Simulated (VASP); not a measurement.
# BaO in VASP: one cell, several levels of theory, part 2 of 2

VASP 6.6.1, plane waves, PAW. The steps go on from the part before.

## Step 3: r2SCAN at this geometry

Contents of INCAR:

```
ENCUT = 520.000000
SIGMA = 0.010000
EDIFF = 1.00e-07
ALGO = Normal
METAGGA = R2SCAN
PREC = Accurate
IBRION = -1
ISIF = 2
ISMEAR = 0
NBANDS = 15
NELM = 120
NSW = 0
LASPH = .TRUE.
LCHARG = .FALSE.
LWAVE = .FALSE.
LREAL = .FALSE.
```

Contents of KPOINTS:

```
KPOINTS created by Atomic Simulation Environment
0
Gamma
8 8 8
0 0 0
```

Contents of KPOINTS_OPT:

```
special points
6
Reciprocal
0.0000000000 0.0000000000 0.0000000000 1
0.5000000000 0.0000000000 0.5000000000 1
0.6250000000 0.2500000000 0.6250000000 1
0.3750000000 0.3750000000 0.7500000000 1
0.5000000000 0.5000000000 0.5000000000 1
0.5000000000 0.2500000000 0.7500000000 1
```

Contents of POSCAR:

```
Ba O
 1.0000000000000000
     0.0000000000000000    2.7589145524999998    2.7719426830999998
     2.7589145524999998    0.0000000000000000    2.7719426830999998
     2.7589145524999998    2.7589145524999998    0.0000000000000000
 Ba  O
   1   1
Cartesian
  0.0000000000000000  0.0000000000000000  0.0000000000000000
  2.7589145524999998  2.7589145524999998  2.7719426830999998
```

Started as:

```console
$ mpirun -np 1 vasp_std
```

Printed to the terminal (iteration lines stand in OSZICAR):

```text
POSCAR found type information on POSCAR BaO
 POSCAR found :  2 types and       2 ions
 -----------------------------------------------------------------------------
|                                                                             |
|                                                                             |
|     You enforced a specific xc type in the INCAR file but a different       |
|     I HOPE YOU KNOW WHAT YOU ARE DOING!                                     |
|                                                                             |
 -----------------------------------------------------------------------------

 LDA part: xc-table for (None), standard interpolation
 POSCAR, INCAR and KPOINTS ok, starting setup
 FFT: planning ... GRIDC
 FFT: planning ... GRID_SOFT
 FFT: planning ... GRID
 WAVECAR not read
 entering main loop
 Start KPOINTS_OPT (optional k-point list driver)
k-point batch [1-6\6]
```

OSZICAR:

```text
N       E                     dE             d eps       ncg     rms          rms(c)
DAV:   1     0.500352847493E+02    0.50035E+02   -0.80325E+03  1770   0.101E+03
DAV:   2    -0.414802726644E+02   -0.91516E+02   -0.80673E+02  2536   0.208E+02
DAV:   3    -0.452784308782E+02   -0.37982E+01   -0.37712E+01  2243   0.423E+01
DAV:   4    -0.453217804618E+02   -0.43350E-01   -0.43340E-01  2148   0.464E+00
DAV:   5    -0.453225260844E+02   -0.74562E-03   -0.74561E-03  2205   0.520E-01    0.900E+00
DAV:   6    -0.376791578872E+02    0.76434E+01   -0.54184E+00  2001   0.194E+01    0.414E+00
DAV:   7    -0.378175566531E+02   -0.13840E+00   -0.20773E-01  2015   0.396E+00    0.230E+00
DAV:   8    -0.378184413670E+02   -0.88471E-03   -0.12259E-01  1826   0.346E+00    0.459E-01
DAV:   9    -0.378172640208E+02    0.11773E-02   -0.17089E-02  2344   0.973E-01    0.216E-01
DAV:  10    -0.378187063310E+02   -0.14423E-02   -0.75814E-03  1861   0.785E-01    0.269E-01
DAV:  11    -0.378171097946E+02    0.15965E-02   -0.35017E-03  1938   0.451E-01    0.128E-02
DAV:  12    -0.378171101511E+02   -0.35652E-06   -0.15876E-04  1960   0.112E-01    0.351E-02
DAV:  13    -0.378170902116E+02    0.19940E-04   -0.23322E-05  2239   0.425E-02    0.508E-03
DAV:  14    -0.378170909402E+02   -0.72857E-06   -0.48528E-06  1869   0.172E-02    0.666E-03
DAV:  15    -0.378170911281E+02   -0.18791E-06   -0.25054E-07  2064   0.418E-03    0.517E-03
DAV:  16    -0.378170911116E+02    0.16450E-07   -0.45440E-08   983   0.170E-03
   1 F= -.37817091E+02 E0= -.37817091E+02  d E =-.106022E-75
       N       E                     dE             ncg
DAV:   1     0.402322321122E+03   -0.33136E+04      180
DAV:   2    -0.124049923525E+03   -0.52637E+03      236
DAV:   3    -0.146105440974E+03   -0.22056E+02      260
DAV:   4    -0.146328305497E+03   -0.22286E+00      202
DAV:   5    -0.146329980136E+03   -0.16746E-02      237
DAV:   6    -0.146330002517E+03   -0.22381E-04      209
DAV:   7    -0.146330002897E+03   -0.37982E-06      213
DAV:   8    -0.146330002903E+03   -0.65224E-08      153
```

Parts of OUTCAR:

```text
k-points           NKPTS =     59   k-points in BZ     NKDIM =     59   number of bands    NBANDS=     15

   NELECT =      16.0000    total number of electrons

   dimension x,y,z NGX =    30 NGY =   30 NGZ =   30
   dimension x,y,z NGXF=    60 NGYF=   60 NGZF=   60

  energy-cutoff  :      520.00
  volume of cell :       42.20
      direct lattice vectors                 reciprocal lattice vectors
     0.000000000  2.758914552  2.771942683    -0.181230694  0.181230694  0.180378910
     2.758914552  0.000000000  2.771942683     0.181230694 -0.181230694  0.180378910
     2.758914552  2.758914552  0.000000000     0.181230694  0.181230694 -0.180378910

 k-points in reciprocal lattice and weights: KPOINTS created by Atomic Simulation Env
   0.00000000  0.00000000  0.00000000       0.002
   0.12500000 -0.00000000  0.00000000       0.016
   0.25000000 -0.00000000  0.00000000       0.016
   0.37500000 -0.00000000  0.00000000       0.016
   0.50000000 -0.00000000  0.00000000       0.008
   0.12500000  0.12500000  0.00000000       0.004
   0.25000000  0.12500000  0.00000000       0.016
   0.37500000  0.12500000  0.00000000       0.016
[... 51 more k-points ...]

 E-fermi :   1.8391

 k-point     1 :       0.0000    0.0000    0.0000
  band No.  band energies     occupation
      1     -24.9785      2.00000
      2     -14.3044      2.00000
      3      -9.0467      2.00000
      4      -9.0439      2.00000
      5      -9.0439      2.00000
      6       1.2943      2.00000
      7       1.3173      2.00000
      8       1.3173      2.00000
      9       5.8573      0.00000
     10       6.7958      0.00000
     11       6.8290      0.00000
     12       6.8290      0.00000
     13       9.2426      0.00000
     14       9.3127      0.00000
     15      12.0839      0.00000

 k-point     2 :       0.1250   -0.0000    0.0000
  band No.  band energies     occupation
      1     -24.9394      2.00000
      2     -14.4072      2.00000
      3      -9.0894      2.00000
      4      -9.0642      2.00000
      5      -9.0607      2.00000
      6       0.9937      2.00000
      7       1.1050      2.00000
      8       1.1166      2.00000
      9       6.4551      0.00000
     10       6.7123      0.00000
     11       7.1070      0.00000
     12       7.1258      0.00000
     13       9.6516      0.00000
     14       9.7234      0.00000
     15      13.0839      0.00000

 k-point     3 :       0.2500   -0.0000    0.0000
  band No.  band energies     occupation
      1     -24.8427      2.00000
      2     -14.6572      2.00000
      3      -9.1894      2.00000
      4      -9.1083      2.00000
      5      -9.1003      2.00000
      6       0.3846      2.00000
      7       0.6796      2.00000
      8       0.6855      2.00000
      9       6.5554      0.00000
     10       7.9178      0.00000
     11       7.9299      0.00000
     12       8.0964      0.00000
     13      10.6727      0.00000
     14      10.7453      0.00000
     15      15.2453      0.00000

 k-point     4 :       0.3750   -0.0000    0.0000
  band No.  band energies     occupation
      1     -24.7423      2.00000
      2     -14.9101      2.00000
      3      -9.2803      2.00000
      4      -9.1509      2.00000
      5      -9.1386      2.00000
      6      -0.1141      2.00000
      7       0.3093      2.00000
      8       0.3097      2.00000
      9       6.8243      0.00000
     10       8.9001      0.00000
     11       8.9087      0.00000
     12       9.7247      0.00000
     13      11.9629      0.00000
     14      12.0255      0.00000
     15      16.3455      0.00000

 k-point     5 :       0.5000   -0.0000    0.0000
  band No.  band energies     occupation
      1     -24.6995      2.00000
      2     -15.0157      2.00000
      3      -9.3156      2.00000
      4      -9.1682      2.00000
      5      -9.1541      2.00000
      6      -0.3008      2.00000
      7       0.1663      2.00000
      8       0.1682      2.00000
      9       7.0242      0.00000
     10       9.3746      0.00000
     11       9.3853      0.00000
     12      10.4394      0.00000
     13      12.8923      0.00000
     14      12.9403      0.00000
     15      15.9933      0.00000

 k-point     6 :       0.1250    0.1250    0.0000
  band No.  band energies     occupation
      1     -24.9274      2.00000
      2     -14.4210      2.00000
      3      -9.1348      2.00000
      4      -9.1348      2.00000
      5      -9.0274      2.00000
      6       0.6409      2.00000
      7       1.2976      2.00000
      8       1.2976      2.00000
      9       6.1185      0.00000
     10       6.5510      0.00000
     11       7.4755      0.00000
     12       7.4755      0.00000
     13       9.5326      0.00000
     14      10.0352      0.00000
     15      13.3497      0.00000

 k-point     7 :       0.2500    0.1250    0.0000
  band No.  band energies     occupation
      1     -24.8512      2.00000
      2     -14.5823      2.00000
      3      -9.2364      2.00000
      4      -9.2141      2.00000
      5      -9.1149      2.00000
      6       0.2879      2.00000
      7       1.0388      2.00000
      8       1.1075      2.00000
      9       5.8634      0.00000
     10       7.4159      0.00000
     11       8.2537      0.00000
     12       8.2876      0.00000
     13      10.1613      0.00000
     14      10.8593      0.00000
     15      15.0939      0.00000

 k-point     8 :       0.3750    0.1250    0.0000
  band No.  band energies     occupation
      1     -24.7526      2.00000
      2     -14.8010      2.00000
      3      -9.3462      2.00000
      4      -9.2533      2.00000
      5      -9.2530      2.00000
      6       0.1202      2.00000
      7       0.5552      2.00000
      8       0.7108      2.00000
      9       6.2290      0.00000
     10       8.2278      0.00000
     11       9.1991      0.00000
     12       9.5768      0.00000
     13      11.4665      0.00000
     14      11.8123      0.00000
     15      16.5014      0.00000

 k-point     9 :       0.5000    0.1250    0.0000
  band No.  band energies     occupation
      1     -24.6899      2.00000
      2     -14.9458      2.00000
      3      -9.4652      2.00000
      4      -9.2993      2.00000
      5      -9.2301      2.00000
      6      -0.0026      2.00000
      7       0.3634      2.00000
      8       0.3746      2.00000
      9       6.8857      0.00000
     10       8.4478      0.00000
     11       9.6199      0.00000
     12      10.6321      0.00000
     13      12.7044      0.00000
     14      12.9393      0.00000
     15      15.6057      0.00000

 k-point    10 :      -0.3750    0.1250    0.0000
  band No.  band energies     occupation
      1     -24.7030      2.00000
      2     -14.9275      2.00000
      3      -9.5063      2.00000
      4      -9.2536      2.00000
      5      -9.1581      2.00000
      6      -0.0865      2.00000
      7       0.2274      2.00000
      8       0.6393      2.00000
      9       6.9383      0.00000
     10       8.4935      0.00000
     11       9.1189      0.00000
     12      10.2652      0.00000
     13      12.3695      0.00000
     14      13.0900      0.00000
     15      15.4501      0.00000

 k-point    11 :      -0.2500    0.1250    0.0000
  band No.  band energies     occupation
      1     -24.7835      2.00000
      2     -14.7599      2.00000
      3      -9.4179      2.00000
      4      -9.1681      2.00000
      5      -9.0777      2.00000
      6       0.1023      2.00000
      7       0.3589      2.00000
      8       1.0195      2.00000
      9       6.5034      0.00000
     10       8.0884      0.00000
     11       8.1230      0.00000
     12       9.1589      0.00000
     13      11.4598      0.00000
     14      11.4998      0.00000
     15      16.3218      0.00000

 k-point    12 :      -0.1250    0.1250    0.0000
  band No.  band energies     occupation
      1     -24.8810      2.00000
      2     -14.5460      2.00000
      3      -9.2396      2.00000
      4      -9.0943      2.00000
      5      -9.0368      2.00000
      6       0.5271      2.00000
      7       0.7123      2.00000
      8       1.2364      2.00000
      9       6.3947      0.00000
     10       7.1299      0.00000
     11       7.3568      0.00000
     12       8.0818      0.00000
     13      10.1109      0.00000
     14      10.5193      0.00000
     15      14.4416      0.00000

[... the tables of k-points 13 to 59 left out ...]

  Total        0.6950806      0.6950806      0.5574143      0.0000000     -0.0000000      0.0000000
  in kB       26.3909472     26.3909472     21.1640094      0.0000000     -0.0000000      0.0000000
  external PRESSURE =      24.6486346 kB  Pullay stress =       0.0000000 kB

 POSITION                                       TOTAL-FORCE (eV/Angst)
 -----------------------------------------------------------------------------------
      0.00000      0.00000      0.00000        -0.000000      0.000000      0.000000
      2.75891      2.75891      2.77194         0.000000     -0.000000     -0.000000
 -----------------------------------------------------------------------------------
    total drift:                                0.000000      0.000000      0.000000

  FREE ENERGIE OF THE ION-ELECTRON SYSTEM (eV)
  ---------------------------------------------------
  free  energy   TOTEN  =       -37.8170911116 eV

  energy  without entropy=      -37.8170911116  energy(sigma->0) =      -37.81709111
```

Wall time 83 s (1 MPI rank of Intel Xeon 6975P-C, shared host); peak memory 0.2 GiB.

The levels at the points of KPOINTS_OPT are read from vasprun.xml.

Near the gap, in eV above the top of the last filled band v; c is the band after it:

| point | v−1 | v | c | c+1 |
| --- | --- | --- | --- | --- |
| Γ | -0.39 | -0.39 | 4.15 | 5.08 |
| X | -0.18 | 0.00 | 2.27 | 6.59 |
| U | -0.79 | -0.15 | 3.75 | 7.01 |
| K | -0.79 | -0.18 | 3.77 | 7.02 |
| L | -1.55 | -1.54 | 5.31 | 7.66 |
| W | -0.25 | -0.22 | 4.99 | 5.01 |

Gap with r2SCAN: 2.27 eV, direct (X). The pressure is 2.46 GPa; the forces vanish within 0.01 eV/Å.

## Step 4: Results

What follows sums up all 2 parts.

```
 level  gap (eV)  pressure (GPa)
   PBE      1.94            3.62
r2SCAN      2.27            2.46
```

**Reading.** The gap runs from 1.94 eV (PBE) to 2.27 eV (r2SCAN). Spin-orbit coupling is left out, though the cell holds Ba (Z = 56). The pressure is highest with PBE (3.6 GPa) and lowest with r2SCAN (2.5 GPa), which orders the cells that they would relax to.
